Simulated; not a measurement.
Theory: DFT PBE, scalar-relativistic, plane waves, PAW. All cells share a 420 eV cutoff and Γ-centred k meshes spaced about 0.3 Å⁻¹ or finer (0.25 for metals, 2π included). No spin polarisation.

Relaxed structures of P₄C, with energies over the first row. Coordination counts P atoms around C (those within 1.25 times the shortest such distance or 1.15 times the sum of covalent radii, 1.27 where that leaves under three; the shortest distance is added where it exceeds 1.18 times the sum of covalent radii).

```
#     form           sites  V (Å³/atom)    coordination  ΔE (meV/atom)
1     Immm  P 4i, 4j; C 2a         16.8             C 2              0
2     Immm      P 8l; C 2a         16.0             C 4             67
3    P-3m1  P 2d, 2d; C 1a         12.7  C 6 from 2.2 Å             82
4  P-42_1c      P 8e; C 2a         13.6             C 4             83
```

A further structure, relaxed alike:

```cif
data_structure
_symmetry_space_group_name_H-M 'P 1'
_symmetry_Int_Tables_number 1
_cell_length_a 4.5387
_cell_length_b 4.5387
_cell_length_c 4.5387
_cell_angle_alpha 109.471
_cell_angle_beta 109.471
_cell_angle_gamma 109.471
_cell_volume 71.97
loop_
_atom_site_label
_atom_site_type_symbol
_atom_site_fract_x
_atom_site_fract_y
_atom_site_fract_z
_atom_site_occupancy
P1 P 0.00000 0.00000 0.58651 1
P2 P 0.58651 0.00000 0.00000 1
P3 P 0.00000 0.58651 0.00000 1
P4 P 0.41349 0.41349 0.41349 1
C1 C 0.00000 0.00000 0.00000 1
```

Task: Place it among the others.

Result: It is the highest, 136 meV/atom above row 1, with space group I-43m (No. 217) and 14.4 Å³/atom. Counting P atoms around C, this cell has C 4 and row 1 has C 2. Row 1 holds P–P pairs (shortest 2.23 Å); in this cell the shortest P–P distance is 2.70 Å, near bonding range too. P is surrounded by 1 C at 1.88 Å; C has 4 P at 1.88 Å.

Even the lowest cell shown lies +0.68 eV/atom against the elements' standard structures at this level. The k mesh leaves some 4 meV/atom of noise in the energy of each metallic cell. Weakly bound directions are ill-defined at this level, which has no dispersion term (P-3m1), and this can change margins and order among such cells. Trial moments fell under 0.15 μB along the way in Immm, P-3m1, P-42_1c and I-43m; another start might hold them. With atoms moved at random, row 3 (by 0.44 eV/atom) fell into a lower structure. Row 1, row 2, row 4 and the further cell had no clear such test and can be saddle points. Some types were kept out of the candidates beforehand, so the set may lack a known form.

Wall times with 5 to 10 atoms in the input, where recorded: PBE single point (10 runs), 3.4 to 19 s each; PBE cell relaxation (5 runs), 9 s to 1.8 min each. They ran on one thread of Intel Xeon 6975P-C (Granite Rapids). Launch command: `dft run input.yaml --threads 1 --pin off --max-ram 2560MiB --backend cpu --events-out ev --progress --plain --runs-dir out`. The times give a sense of scale, and aren't a controlled comparison. The hosts were shared, and the program was a development build.
